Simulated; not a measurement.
A relaxed cell of InTeO2 is given with its symmetry left out. The cell was found from a structure generator's guess, not taken from experiment.

Level of theory: DFT PBE, scalar-relativistic, plane waves, PAW. Cutoff 420 eV, Γ-centred mesh, Gaussian smearing, no spin polarisation.

```cif
data_structure
_symmetry_space_group_name_H-M 'P 1'
_symmetry_Int_Tables_number 1
_cell_length_a 3.9203
_cell_length_b 3.9203
_cell_length_c 5.9696
_cell_angle_alpha 90.000
_cell_angle_beta 90.000
_cell_angle_gamma 120.000
_cell_volume 79.45
loop_
_atom_site_label
_atom_site_type_symbol
_atom_site_fract_x
_atom_site_fract_y
_atom_site_fract_z
_atom_site_occupancy
In1 In 0.00000 0.00000 0.50000 1
Te1 Te 0.00000 0.00000 0.00000 1
O1 O 0.33333 0.66667 0.00000 1
O2 O 0.66667 0.33333 0.00000 1
```

The zero of energy is the elements' standard structures at the same level (O₂ as a molecule); no fitted shifts are applied.

Q: Find its symmetry and describe it.

A: P6/mmm (No. 191). Conventional cell: a = 3.920 Å, c = 5.970 Å. In is surrounded by 2 Te at 2.98 Å; around Te lie 6 O at 2.26 Å and 2 In at 2.98 Å; O has 3 O at 2.26 Å and 3 Te at 2.26 Å.

Q: What is its formation energy per atom?

A: +0.04 eV/atom. A positive value: parting into the elements would lower its energy.

Q: Is it a metal?

A: Yes, bands cross the Fermi level on the 12×12×8 mesh.

The last run used a 12×12×8 mesh (in the run's order of axes) for its 4-atom cell and Gaussian smearing of 0.10 eV. Spin–orbit coupling, which can matter for Te, is left out. An odd number of electrons in the primitive cell allows no gap without spin; a larger cell or a magnetic state could open one. The cell is a metal run without spin; a magnetic state may lie lower. The reference form of Te is held partly by dispersion forces, which this level lacks. Symmetry constrained the relaxation, so the result can be a saddle point. Another cell of InTeO2 relaxed alike, in Pmmm, lies 0.56 eV/atom lower, so this cell isn't the stable form at this level.

Wall-clock times with 4 atoms in the input, where recorded: PBE single point, 7.2 s; PBE cell relaxation (3 runs), 85 s to 6.8 min each. They ran on one thread of Intel Xeon at 2.5 GHz (Skylake/Cascade Lake). Launch command: `dft run input.yaml --threads 1 --pin off --max-ram 2560MiB --backend cpu --events-out ev --progress --plain --runs-dir out`. This isn't a like-for-like benchmark. The hosts were shared, so the times are rough. The program was a development build.
